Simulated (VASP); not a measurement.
Input of a VASP 6.6.1 run:

The input POSCAR:

```
N
1.0
   10.0000000000      0.0000000000      0.0000000000
    0.0000000000     10.5000000000      0.0000000000
    0.0000000000      0.0000000000     11.0000000000
N
2
Direct
    0.5000000000      0.5000000000      0.4494700000
    0.5000000000      0.5000000000      0.5505300000
```

Contents of INCAR.step1:

```
  PREC = Accurate
  ENCUT = 520
  EDIFF = 1E-5
  ISMEAR = 0
  SIGMA = 0.02
  LREAL = F
  LASPH = T
  NELM = 100
  ALGO = Normal
  ISIF = 2
  LWAVE = T
  GGA = PE
```

Contents of INCAR.step2:

```
  PREC = Accurate
  ENCUT = 520
  EDIFF = 1E-6
  ISMEAR = 0
  SIGMA = 0.02
  LREAL = F
  LASPH = T
  NELM = 100
  ALGO = Normal
  ISIF = 2
  LWAVE = F
  LCHARG = T
  GGA = PE
  LHFCALC = T
  AEXX = 0.25
  PRECFOCK = Fast
  LELF = T
  LVHAR = T
  ISTART = 1
```

KPOINTS

```
Automatic mesh
0
Gamma
  1 1 1
```

Potentials or basis: VASP PAW PBE potentials, release 64 (N).

Command:

```sh
$ cat potpaw_PBE.64/N/POTCAR > POTCAR
$ cp INCAR.step1 INCAR
$ mpirun -np 1 vasp_std > vasp.out
$ cp INCAR.step2 INCAR
$ mpirun -np 1 vasp_std > vasp.out
```

Problem. Predict the largest force.

Solution. 1.472 eV/Å.

Problem. Predict the gap between the frontier levels.

Solution. 11.34 eV.

Forces on the atoms (eV/Å):
```
N    0.000  0.000  1.472
N    0.000  0.000 -1.472
```

Caveat: the standard files for N, O and F lose accuracy on very short bonds; the PAW data sets were made with another functional, which shifts forces and pressure a little.

Time and hardware: the PBE0 single point behind this (2 atoms in its input) took 1.8 min (wall time) on one MPI rank of Intel Xeon Platinum 8259CL (Skylake/Cascade Lake). The host was shared with other jobs.
